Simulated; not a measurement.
Input

```yaml
crystal:
  lattice:
    - [5.5717135043, 0.0, 0.0]
    - [-2.7858567521, 4.8252454374, 0.0]
    - [0.0, 0.0, 3.4774432457]
  atoms:
    - { symbol: "Y", position: [1.0, 0.0, 1.0] }
    - { symbol: "Y", position: [0.3333333333, 0.6666666667, 0.5] }
    - { symbol: "Y", position: [0.6666666667, 0.3333333333, 0.5] }
hamiltonian:
  xc: rpbe
  pseudopotentials:
    kind: paw
    paw:
      "Y": "pseudopotentials/Y.paw"
basis:
  ecutwfc: 420
  fft_grid_basis: typed
kpoints:
  mp_grid: { grid: [7, 7, 10], shift: [0, 0, 0] }
magnetization:
  spin_polarized: false
scf:
  occupations: { method: fermi_dirac, width: 0.1 }
  lower_state_search: "off"
output:
  stress: true
```

and its output:

```
Engine: dft, x86_64-unknown-linux-gnu
Pseudopotentials: kind: paw
Pseudopotential: Y, paw, valence charge 11, recommended cutoff 420 eV (normal) 
Functional definition: RPBE
  parameter kappa = 0.804
  parameter beta = 0.06672455060314922
  exchange = rpbe_x(kappa = kappa, mu = beta*pi^2/3)
  correlation = pbe_c(beta = beta)
Crystal: 3 atoms, lattice volume = 93.491 Å³
Basis set: ecut = 420 eV, 1823 PW (Γ)
Bands: 21, of which v1, the nominal top of the filled ones, is band 17 counted from 1 (16 counted from 0)
Symmetry: 24 space group operations
Space group: P6/mmm (ITA 191), of the structure as read, at distance tolerance 4.5e-5 Å
k-points: 48 of 490
Non-local potential: Y, projectors of the file, l = 0: 3, l = 1: 2, l = 2: 2, l = 3: 1
PAW form: soft (Blöchl's): semilocal exchange-correlation on the pseudo side does not see the compensation charge
PAW frozen core: Y, regenerated for the run's functional, and the local potential with it (the file was generated under x = pbe(κ = 0.804, μ = 0.2195149727645171), c = pbe(β = 0.06672455060314922))
PAW one-centre angular grid: Y, 590 points (default); XC on 64 Gauss nodes
Initial density: superposition of atomic densities (neutral atoms: chi_scale 0, normalization atom), corrected by the library's trained network
Initial wavefunctions: pseudopotential atomic-orbital guess
Functional: x = rpbe, c = pbe(β = 0.06672455060314922)
SCF iter   1: F=—  HF=-11566.211880 eV  |F-HF|=—  |Δ(HF+E_count)|=         —  Δρ=2.98e-3  dr2=5.77e-3  ethr=1.77e-3  ⟨swp⟩=4.4  Hψ=4068  notcnv=0
SCF iter   2: F=—  HF=-11566.212595 eV  |F-HF|=—  |Δ(HF+E_count)|=   7.15e-4  Δρ=1.92e-3  dr2=2.63e-3  ethr=1.75e-5  ⟨swp⟩=2.2  Hψ=1889  notcnv=0
SCF iter   3: F=—  HF=-11566.213891 eV  |F-HF|=—  |Δ(HF+E_count)|=   1.30e-3  Δρ=3.30e-4  dr2=8.89e-5  ethr=7.96e-6  ⟨swp⟩=2.6  Hψ=1632  notcnv=0
SCF iter   4: F=—  HF=-11566.213883 eV  |F-HF|=—  |Δ(HF+E_count)|=   7.73e-6  Δρ=1.42e-4  dr2=1.08e-5  ethr=2.69e-7  ⟨swp⟩=2.0  Hψ=1266  notcnv=0
SCF iter   5: F=—  HF=-11566.213886 eV  |F-HF|=—  |Δ(HF+E_count)|=   2.64e-6  Δρ=1.26e-5  dr2=1.22e-7  ethr=3.26e-8  ⟨swp⟩=2.8  Hψ=1822  notcnv=0
SCF iter   6: F=-11566.213886 eV  HF=-11566.213886 eV  |F-HF|=1.00e-9  |Δ(HF+E_count)|=   8.15e-8  Δρ=2.65e-6  dr2=8.80e-9  ethr=3.03e-10  ⟨swp⟩=4.0  Hψ=3092  notcnv=0
SCF 1 converged in 6 iterations: F = -11566.213886 eV  dr2 = 8.80e-9
SCF converged after 6 iterations
Free energy (F): -11566.213886 eV
Harris-Foulkes:  -11566.213886 eV  (|F-HF|=1.00e-9)
Internal energy: -11566.032339 eV  (E = F + TS)
E sigma→0 (E₀):  -11566.123113 eV
Entropy (-TS):   -0.181547 eV (-60.516 meV/atom)
Fermi energy:    9.982867 eV
--- Per-component energies (eV) ---
  E_band       = -341.534681
  E_kinetic    = 916.909722
  E_local      = -1789.168916  (includes V_loc(G=0)·N_el)
  E_nonlocal   = 148.182482
  E_hartree    = 568.719335
  E_xc         = -521.272965
  E_vxc        = -597.310642  (∫ρ·V_xc dr)
  E_paw        = -8495.078076  (= ΣΔE_a)
  E_vpaw       = -157.583947  (= ΣTr[D̂ρ^β])
  E_aug_tail   = 0.000010  (compensation charges beyond the density's cutoff)
  E_ewald      = -2394.108193
  E_core_change = -0.215738  (= ΣΔE_core)
  E_smearing   = -0.181547  (= −TS)
  E_closure    = 0.000000  (closes the sum)
  Σ components = -11566.213886   (vs F -11566.213886, Δ=0.00e0)
--- Stress (GPa, compression-positive) ---
        3.533945      -0.000000       0.000000
        0.000000       3.533945       0.000000
        0.000000       0.000000       3.330828
  P = ⅓ Tr σ = 3.4662 GPa (34.662 kbar)
```

Time and hardware: the RPBE equation of state behind this (3 atoms in its input) took 3.3 s (wall time) on 2 threads of Intel Xeon Platinum 8259CL (Skylake/Cascade Lake). The host was shared, and the program was a development build.
